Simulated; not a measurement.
# EuAs in the NiAs-type structure

Computed with an electronic-structure code (plane waves, PAW, 420 eV cutoff): PBE, scalar-relativistic, collinear spin, 10×10×6 k-mesh, Gaussian smearing of 0.05 eV; PAW files: the program's generated set soft_2.

```
CELL_PARAMETERS angstrom
4.16259 0.00000 0.00000
-2.08129 3.60491 0.00000
0.00000 0.00000 7.59356
ATOMIC_POSITIONS crystal
Eu 0.00000 0.00000 0.00000
Eu 0.00000 0.00000 0.50000
As 0.33333 0.66667 0.25000
As 0.66667 0.33333 0.75000
```

This is a trial structure; measured cells of the compound in the Crystallography Open Database are in space group P-62m.

Magnetic state: antiferromagnetic, site spin moments Eu 6.57, -6.57 μB.

**Question.** Which orbitals carry the states at the Fermi level, and how many states are there?

**Answer.** Within 0.1 eV of it: Eu 4f 66 %, As 4p 23 %, Eu 5d 9 % (shares among the projected shells; no valence p shell of Eu is among them). The Fermi level sits on a steep edge: the density of states is 16.7, 5.8 and 4.0 states/eV per cell at −0.1, 0 and +0.1 eV.

Density of states (tetrahedra, averaged over 0.5 eV; states/eV per cell of 4 atoms; energy in eV from the Fermi level):

```json
{"E (eV)": "-3.10", "DOS": "0.1"}
{"E (eV)": "-2.60", "DOS": "1.8"}
{"E (eV)": "-2.10", "DOS": "3.8"}
{"E (eV)": "-1.60", "DOS": "2.7"}
{"E (eV)": "-1.10", "DOS": "6.4"}
{"E (eV)": "-0.60", "DOS": "9.1"}
{"E (eV)": "-0.10", "DOS": "25.3"}
{"E (eV)": "0.40", "DOS": "2.5"}
{"E (eV)": "0.90", "DOS": "0.3"}
{"E (eV)": "1.40", "DOS": "0.7"}
{"E (eV)": "1.90", "DOS": "1.6"}
{"E (eV)": "2.40", "DOS": "1.9"}
{"E (eV)": "2.90", "DOS": "3.4"}
{"E (eV)": "3.40", "DOS": "3.7"}
{"E (eV)": "3.90", "DOS": "6.8"}
{"E (eV)": "4.40", "DOS": "23.5"}
{"E (eV)": "4.90", "DOS": "5.9"}
{"E (eV)": "5.40", "DOS": "6.2"}
{"E (eV)": "5.90", "DOS": "3.9"}
```

Without a U the 4f levels of Eu lie too near the Fermi level, so their share of the states there, and what hangs on it, is overstated. No spin–orbit coupling, a notable omission for heavy elements. The run wasn't fully tested for a lower electronic state. Site moments are of spin, integrated over atomic spheres. For an f⁶ shell, the formal count of Eu here, Hund's rules give L = S = 3 and J = 0, a non-magnetic ion. Spin-polarised DFT, with or without U, favours a large spin moment instead, a known failure, so moments and magnetic energies here aren't predictions.

Cost: the run behind this (4 atoms in its input, 2 SCF iterations) needed 1.7 min of wall time on 2 threads of Arm Neoverse V2, with a peak memory of 1.6 GiB. Launch command: `dft run input.yaml --threads 2 --pin off --max-ram 2662MiB --backend cpu --events-out ev --progress --plain --runs-dir out`. The host was shared with other jobs. The program was a development build.
